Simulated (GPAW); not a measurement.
# CuO (P4_2/mmc) in GPAW: single point with PBE

Aim: the single point of CuO with PBE.

All numbers are computed with GPAW 26.7.0; they aren't measurements. Logs are shortened: lines on timing, memory, paths and dates and some standing lists are left out, and cuts for length are marked. The log counts tension as positive stress, the text compression.

### 1 Starting point

The structure is tetragonal, space group P4_2/mmc (No. 131). The conventional cell has a = 3.422 Å, b = 3.422 Å, c = 4.260 Å, α = 90.00°, β = 90.00°, γ = 90.00°. Cu (site symmetry mmm) has 4 O at 2.02 Å as nearest neighbours. O (site symmetry -4m2) has 4 Cu at 2.02 Å and 2 O at 2.13 Å as nearest neighbours.

Measurements of this composition are mostly on another form, of space group No. 15.

### 2 Single point, PBE

Contents of CuO.xyz:

```xyz
4
Lattice="3.4220509700 0.0000000000 0.0000000000 0.0000000000 3.4220509700 0.0000000000 0.0000000000 0.0000000000 4.2604614800" Properties=species:S:1:pos:R:3 pbc="T T T"
Cu     0.0000000000      1.7110254850      0.0000000000
Cu     1.7110254850      0.0000000000      2.1302307400
O      0.0000000000      0.0000000000      1.0651153700
O      0.0000000000      0.0000000000      3.1953461100
```

Potentials or basis: GPAW PAW data sets (gpaw-data 1.2.1), pw.

On the command line:

```
$ OMP_NUM_THREADS=1 gpaw run CuO.xyz -p 'mode=PW(800),xc=PBE,kpts={size:(8,8,6),gamma:True},occupations={name:fermi-dirac,width:0.05},nbands=33,convergence={density:1e-05,energy:1e-05},maxiter=150,txt=gpaw.txt' --properties efs -w gs.gpw
```

Log:

```text
__  _  _
 | _ |_)|_||  |
 |__||  | ||/\| - 26.7.0

Input parameters:
  mode=PW(ecut=800.0),
  convergence={'density': 1e-05, 'energy': 1e-05},
  kpts=MonkhorstPack(size=[8, 8, 6], gamma=True),
  maxiter=150,
  nbands=33,
  occupations=Occupations(name='fermi-dirac', width=0.05),
  xc=XC(name='PBE')

Diagonalizing LCAO Hamiltonian
Converting LCAO to pw mode
   .-------.
  /|       |
 * |       |
 O |       |
 | |       |
 | .-Cu----.
 OCu      /
 *-------*

Atoms  # Å, Bohr magnetons
|   | symbol |        x |        y |        z |    initial magnetic moments |
|---|--------|----------|----------|----------|-----------------------------|
| 0 |     Cu | 0.000000 | 1.711025 | 0.000000 | ( 0.0000,  0.0000,  0.0000) |
| 1 |     Cu | 1.711025 | 0.000000 | 2.130231 | ( 0.0000,  0.0000,  0.0000) |
| 2 |      O | 0.000000 | 0.000000 | 1.065115 | ( 0.0000,  0.0000,  0.0000) |
| 3 |      O | 0.000000 | 0.000000 | 3.195346 | ( 0.0000,  0.0000,  0.0000) |

Unit cell  # Å
| periodic |        x |        y |        z |  lengths |    angles |
|----------|----------|----------|----------|----------|-----------|
|      yes | 3.422051 | 0.000000 | 0.000000 | 3.422051 | 90.000000 |
|      yes | 0.000000 | 3.422051 | 0.000000 | 3.422051 | 90.000000 |
|      yes | 0.000000 | 0.000000 | 4.260461 | 4.260461 | 90.000000 |

Number of symmetries: 8
Symmetry operations  # r_c * U_cc + t_c -> r_c
|   | kind |            matrix            |
|---|------|------------------------------|
| 0 |  E   |  1, 0, 0,  0, 1, 0,  0, 0, 1 |
| 1 |  σ   |  1, 0, 0,  0, 1, 0,  0, 0,-1 |
| 2 |  σ   |  1, 0, 0,  0,-1, 0,  0, 0, 1 |
| 3 |  C2  |  1, 0, 0,  0,-1, 0,  0, 0,-1 |
| 4 |  σ   | -1, 0, 0,  0, 1, 0,  0, 0, 1 |
| 5 |  C2  | -1, 0, 0,  0, 1, 0,  0, 0,-1 |
| 6 |  C2  | -1, 0, 0,  0,-1, 0,  0, 0, 1 |
| 7 |  i   | -1, 0, 0,  0,-1, 0,  0, 0,-1 |

BZ-sampling:
  Number of BZ points: 384
  Number of IBZ points: 100

  Monkhorst-Pack size: [8, 8, 6]
  Monkhorst-Pack shift: [0.0625, 0.0625, 0.08333333333333333]

K-points  # in reciprocal-cell coordinates
|     |                                coordinates |     weight |
|-----|--------------------------------------------|------------|
|   0 | (  0.00000000,   0.00000000,   0.00000000) | 0.00260417 |
|   1 | (  0.00000000,   0.00000000,   0.16666667) | 0.00520833 |
|   2 | (  0.00000000,   0.00000000,   0.33333333) | 0.00520833 |
|   3 | (  0.00000000,   0.00000000,   0.50000000) | 0.00260417 |
|   4 | (  0.00000000,   0.12500000,   0.00000000) | 0.00520833 |
|   5 | (  0.00000000,   0.12500000,   0.16666667) | 0.01041667 |
|   6 | (  0.00000000,   0.12500000,   0.33333333) | 0.01041667 |
|   7 | (  0.00000000,   0.12500000,   0.50000000) | 0.00520833 |
|   8 | (  0.00000000,   0.25000000,   0.00000000) | 0.00520833 |
|   9 | (  0.00000000,   0.25000000,   0.16666667) | 0.01041667 |
| ... |                                            |            |
|  99 | (  0.50000000,   0.50000000,   0.50000000) | 0.00260417 |

Plane wave coefficients: 2584
Cutoff: 800.0 eV

Spin-components: 1 (collinear spins)
Bands:           33
Projectors:      22
Spin-degeneracy: 2
Datatype:        complex128

Parallelization:
  kpt:    1
  domain: 1
  band:   1

Density:
  Valence electrons: 34.0
  Components: 1
  Grid points: [24 24 28]
  Charge: 0.0  # |e|

Potential:
  Grid points: [24 24 28]

species:
  Cu:
    name:    Copper
    Z:       29.0
    valence: 11
    core:    18
    charge:  0.0  # [|e|]
    compensation charges:
      type: gauss
      rc: 0.33  # [Å]
      lmax: 2
    cutoffs:
      filter: 2.06  # [Å]
      core: 2.43  # [Å]
    projectors
    | kind |    occ | energy [eV] | rcut [Å] |
    |------|--------|-------------|----------|
    |   4s |  1.000 |      -4.609 |    1.164 |
    |   4p |  0.000 |      -0.698 |    1.164 |
    |   3d | 10.000 |      -5.039 |    1.058 |
    |    s |        |      22.603 |    1.164 |
    |    p |        |      26.513 |    1.164 |
    |    d |        |      22.172 |    1.058 |

    Using partial waves for Cu as LCAO basis

  O:
    name:    Oxygen
    Z:       8.0
    valence: 6
    core:    2
    charge:  0.0  # [|e|]
    compensation charges:
      type: gauss
      rc: 0.21  # [Å]
      lmax: 2
    cutoffs:
      filter: 1.17  # [Å]
      core: 0.83  # [Å]
    projectors
    | kind |    occ | energy [eV] | rcut [Å] |
    |------|--------|-------------|----------|
    |   2s |  2.000 |     -23.961 |    0.688 |
    |   2p |  4.000 |      -9.029 |    0.598 |
    |    s |        |       3.251 |    0.688 |
    |    p |        |      18.182 |    0.598 |
    |    d |        |       0.000 |    0.619 |

    Using partial waves for O as LCAO basis

Reference energy: -94124.608285  # eV

eigensolver:
  PPCG
  Converge bands: occupied
  niter=2

density mixing:
  MSR1-Mixer
  Pratt-step length: 0.05
  Maximum mixing coefficient: 0.75
  Old densities: 10
  SVD Regularization: 0.005
  Good broyden scale: 1.0
  Trust region scale: 1.0
  Backstep threshold: 4.0
  History deletion threshold: 6.0
  Fourier metric: weight=20.0, sigma=0.015

occupation numbers:
  Fermi-Dirac:
    width: 0.0500  # eV

poisson solver:
  ecut: 6400.0  # eV

xc functional:
  name: PBE with 2 nearest neighbor stencil

convergence criteria:
[... 6 lines left out ...]
|iter     | |      energy | eigst |  dens |
|---------|-|-------------|-------|-------|
|iter:   1| |  -25.309069 | +0.12 |       |
|iter:   2| |  -21.969949 | -1.70 | -0.84 |
|iter:   3| |  -18.833564 | -1.13 | -0.96 |
|iter:   4| |  -18.621084 | -2.48 | -1.44 |
|iter:   5| |  -18.589212 | -2.98 | -1.72 |
|iter:   6| |  -18.606059 | -3.39 | -2.31 |
|iter:   7| |  -18.584859 | -3.66 | -2.11 |
|iter:   8| |  -18.584693 | -5.59 | -2.82 |
|iter:   9| |  -18.584677c| -5.57 | -3.08 |
|iter:  10| |  -18.584676c| -7.63c| -4.02 |
|iter:  11| |  -18.584674c| -8.12c| -4.40 |
|iter:  12| |  -18.584674c| -8.86c| -5.23c|

Converged in 12 steps
Energy contributions relative to reference atoms: (reference = -94124.608285)

Energy contributions:
  Kinetic:          -5.141825
  Coulomb:          -1.770627
  Zero:              0.593597
  External:          0.000000
  Xc:              -12.256027
  Entropy:          -0.019586
  Spinorbit:         0.000000
  ----------------------------
  Free energy:     -18.594467
  Extrapolated:    -18.584674

dipole moment: (-26.668375, -26.668374, -9.190684)  # |e|*Ang

Fermi level: 4.668
Eigenvalues  # (at kpt = [0.000, 0.000, 0.000])
| band index |      eig [eV] | occ [0-2] |
|------------|---------------|-----------|
|          0 |       -15.378 |     2.000 |
|        ... |               |           |
|          7 |         1.024 |     2.000 |
|          8 |         1.875 |     2.000 |
|          9 |         2.130 |     2.000 |
|         10 |         2.308 |     2.000 |
|         11 |         2.415 |     2.000 |
|         12 |         2.415 |     2.000 |
[... 8 lines left out ...]
|         21 |        14.303 |     0.000 |
|         22 |        15.881 |     0.000 |
|        ... |               |           |
|         32 |        28.159 |     0.000 |

No gap
No difference between direct/indirect transitions

Forces  # eV/Ang
|       x |       y |        z |
|---------|---------|----------|
| 0.00000 | 0.00000 |  0.00000 |  # Cu   0
| 0.00000 | 0.00000 |  0.00000 |  # Cu   1
| 0.00000 | 0.00000 |  0.00000 |  # O    2
| 0.00000 | 0.00000 | -0.00000 |  # O    3

Stress tensor  # eV/Ang^3
|        x |        y |         z |
|----------|----------|-----------|
| 0.084049 | 0.000000 |  0.000000 |
| 0.000000 | 0.084048 |  0.000000 |
| 0.000000 | 0.000000 | -0.137789 |

# Writing to gs.gpw (mode='')
```

It took 3.3 min on 1 thread of Arm Neoverse V1, shared host; peak memory 0.35 GiB.

Results:

```yaml
Free_energy: -18.5945 eV
Pressure: -1.6 GPa
Band_gap_on_the_k_mesh: none (metal or under the smearing width)
```

Levels at points of the mesh, in eV from the Fermi level:
| k point | band 15 | band 16 | band 17 | band 18 | band 19 | band 20 |
| --- | --- | --- | --- | --- | --- | --- |
| (0.00, 0.00, 0.00) | -1.25 | 0.44 | 0.50 | 0.66 | 0.66 | 6.13 |
| (0.00, 0.00, 0.50) | -1.65 | -1.65 | -0.04 | -0.04 | 2.25 | 2.25 |
| (0.00, 0.50, 0.00) | -1.73 | -1.73 | 0.55 | 0.96 | 3.80 | 4.10 |
| (0.00, 0.50, 0.50) | -1.86 | -1.78 | -0.73 | 0.43 | 3.91 | 5.15 |
| (0.50, 0.00, 0.00) | -1.73 | -1.73 | 0.55 | 0.96 | 3.80 | 4.10 |
| (0.50, 0.00, 0.50) | -1.86 | -1.78 | -0.73 | 0.43 | 3.91 | 5.15 |
| (0.50, 0.50, 0.00) | -1.81 | -1.49 | -1.49 | 0.82 | 1.32 | 7.88 |
| (0.50, 0.50, 0.50) | -1.59 | -1.59 | -1.15 | -1.15 | 3.56 | 3.56 |

Caveat: with this Cu data set, volumes or pressures lay over 1.5 % or 2 GPa off other programs in two to four cells of ten; the run has no spin polarisation; semilocal functionals often make such compounds metallic where correlation or magnetic order opens a gap, which also shifts bond lengths. With open d or f shells a metallic result of PBE can be an artefact of self-interaction; +U or a hybrid may open a gap.
